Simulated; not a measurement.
Input

```yaml
crystal:
  lattice:
    - [0.0, 2.698439712, 2.698439712]
    - [2.698439712, 0.0, 2.698439712]
    - [2.698439712, 2.698439712, 0.0]
  atoms:
    - { symbol: Rh, position: [0.125, 0.125, 0.125] }
    - { symbol: Rh, position: [0.875, 0.875, 0.875] }
hamiltonian:
  xc: revpbe
  pseudopotentials:
    kind: paw
    paw:
      Rh: "pseudopotentials/Rh.paw"
basis:
  ecutwfc: 420
  fft_grid_basis: typed
kpoints:
  mp_grid: { grid: [11, 11, 11], shift: [0, 0, 0] }
magnetization:
  spin_polarized: false
scf:
  occupations: { method: fermi_dirac, width: 0.1 }
  lower_state_search: "off"
output:
  stress: true
  write_density: true
  write_potential: true
  elf: true
  volumetric_format: npy
```

Output

```
Engine: dft, aarch64-unknown-linux-gnu
Pseudopotentials: kind: paw
Pseudopotential: Rh, paw, valence charge 17, recommended cutoff 420 eV (normal) 
Functional definition: revPBE
  parameter kappa = 1.245
  parameter beta = 0.06672455060314922
  exchange = pbe_x(kappa = kappa, mu = beta*pi^2/3)
  correlation = pbe_c(beta = beta)
Crystal: 2 atoms, lattice volume = 39.298 Å³
Basis set: ecut = 420 eV, 749 PW (Γ)
Bands: 21, of which v1, the nominal top of the filled ones, is band 17 counted from 1 (16 counted from 0)
Symmetry: 48 space group operations
Space group: Fd-3m (ITA 227), of the structure as read, at distance tolerance 3.4e-5 Å
k-points: 56 of 1331
Non-local potential: Rh, projectors of the file, l = 0: 3, l = 1: 2, l = 2: 2, l = 3: 1
PAW form: soft (Blöchl's): semilocal exchange-correlation on the pseudo side does not see the compensation charge
PAW frozen core: Rh, regenerated for the run's functional, and the local potential with it (the file was generated under x = pbe(κ = 0.804, μ = 0.2195149727645171), c = pbe(β = 0.06672455060314922))
PAW one-centre angular grid: Rh, 590 points (default); XC on 64 Gauss nodes
Initial density: superposition of atomic densities (neutral atoms: chi_scale 0, normalization atom), corrected by the library's trained network
Initial wavefunctions: pseudopotential atomic-orbital guess
Functional: x = revpbe(κ = 1.245, μ = 0.2195149727645171), c = pbe(β = 0.06672455060314922)
SCF iter   1: F=—  HF=-12814.264134 eV  |F-HF|=—  |Δ(HF+E_count)|=         —  Δρ=1.08e-2  dr2=3.85e-2  ethr=1.77e-3  ⟨swp⟩=5.7  Hψ=5118  notcnv=0
SCF iter   2: F=—  HF=-12814.263968 eV  |F-HF|=—  |Δ(HF+E_count)|=   1.66e-4  Δρ=7.45e-3  dr2=1.59e-2  ethr=1.13e-4  ⟨swp⟩=2.8  Hψ=2556  notcnv=0
SCF iter   3: F=—  HF=-12814.260327 eV  |F-HF|=—  |Δ(HF+E_count)|=   3.64e-3  Δρ=1.39e-3  dr2=3.80e-4  ethr=4.69e-5  ⟨swp⟩=2.2  Hψ=1873  notcnv=0
SCF iter   4: F=—  HF=-12814.260708 eV  |F-HF|=—  |Δ(HF+E_count)|=   3.81e-4  Δρ=2.49e-4  dr2=3.08e-5  ethr=1.12e-6  ⟨swp⟩=2.1  Hψ=1722  notcnv=0
SCF iter   5: F=—  HF=-12814.260719 eV  |F-HF|=—  |Δ(HF+E_count)|=   1.15e-5  Δρ=7.45e-5  dr2=2.15e-6  ethr=9.06e-8  ⟨swp⟩=2.0  Hψ=1671  notcnv=0
SCF iter   6: F=—  HF=-12814.260720 eV  |F-HF|=—  |Δ(HF+E_count)|=   6.04e-7  Δρ=2.45e-5  dr2=2.06e-7  ethr=6.33e-9  ⟨swp⟩=2.1  Hψ=1644  notcnv=0
SCF iter   7: F=-12814.260720 eV  HF=-12814.260720 eV  |F-HF|=1.95e-8  |Δ(HF+E_count)|=   2.65e-7  Δρ=5.16e-6  dr2=6.93e-9  ethr=2.94e-10  ⟨swp⟩=8.8  Hψ=8101  notcnv=0
SCF 1 converged in 7 iterations: F = -12814.260720 eV  dr2 = 6.93e-9
SCF converged after 7 iterations
Free energy (F): -12814.260720 eV
Harris-Foulkes:  -12814.260720 eV  (|F-HF|=1.95e-8)
Internal energy: -12814.164099 eV  (E = F + TS)
E sigma→0 (E₀):  -12814.212410 eV
Entropy (-TS):   -0.096621 eV (-48.311 meV/atom)
Fermi energy:    14.596616 eV
--- Per-component energies (eV) ---
  E_band       = -441.795721
  E_kinetic    = 1146.610637
  E_local      = -4580.132850  (includes V_loc(G=0)·N_el)
  E_nonlocal   = 712.705969
  E_hartree    = 1688.542611
  E_xc         = -441.971376
  E_vxc        = -553.968587  (∫ρ·V_xc dr)
  E_paw        = -7186.047255  (= ΣΔE_a)
  E_vpaw       = -544.095147  (= ΣTr[D̂ρ^β])
  E_aug_tail   = 0.001748  (compensation charges beyond the density's cutoff)
  E_ewald      = -4153.723859
  E_core_change = -0.149725  (= ΣΔE_core)
  E_smearing   = -0.096621  (= −TS)
  E_closure    = -0.000000  (closes the sum)
  Σ components = -12814.260720   (vs F -12814.260720, Δ=0.00e0)
--- Stress (GPa, compression-positive) ---
       12.144563       0.000000      -0.000000
       -0.000000      12.144563       0.000000
        0.000000       0.000000      12.144563
  P = ⅓ Tr σ = 12.1446 GPa (121.446 kbar)
--- Band table (eV; the first three rows and the last of 56) ---
  k-point 0: bands = ["-64.6358", "-64.2396", "-32.7283", "-32.7283", "-32.7283", "-31.9955", "-31.9955", "-31.9955", "8.6582", "9.9740", "9.9740", "10.4006", "10.4006", "10.4006", "13.0556", "13.0556", "13.0556", "15.0168", "15.0168", "27.3298", "27.5969"]
  k-point 1: bands = ["-64.6299", "-64.2456", "-32.7350", "-32.7350", "-32.7265", "-31.9977", "-31.9885", "-31.9885", "8.8070", "9.8888", "9.8888", "10.4008", "10.5324", "10.5324", "12.9626", "13.0340", "13.0340", "15.0155", "15.0155", "25.5225", "26.9683"]
  k-point 2: bands = ["-64.6131", "-64.2630", "-32.7526", "-32.7526", "-32.7217", "-32.0037", "-31.9704", "-31.9704", "9.2137", "9.7967", "9.7967", "10.4261", "10.7224", "10.7224", "12.7385", "13.0191", "13.0191", "14.9985", "14.9985", "23.1196", "26.1223"]
  k-point 55: bands = ["-64.4576", "-64.4207", "-32.8923", "-32.8746", "-32.4143", "-32.3126", "-31.8459", "-31.8298", "9.2716", "9.3811", "10.6901", "11.0308", "11.5475", "11.9185", "12.1489", "12.4516", "15.2685", "15.3131", "16.8714", "17.4351", "17.8999"]
```

Launched by

```sh
dft run input.yaml --threads 2 --pin off --max-ram 5120MiB --backend cpu --events-out ev --progress --plain --runs-dir out
```

On 2 threads of Arm Neoverse V2 (shared host) this took about 1.9 s of wall time and 3.2 s of CPU time.
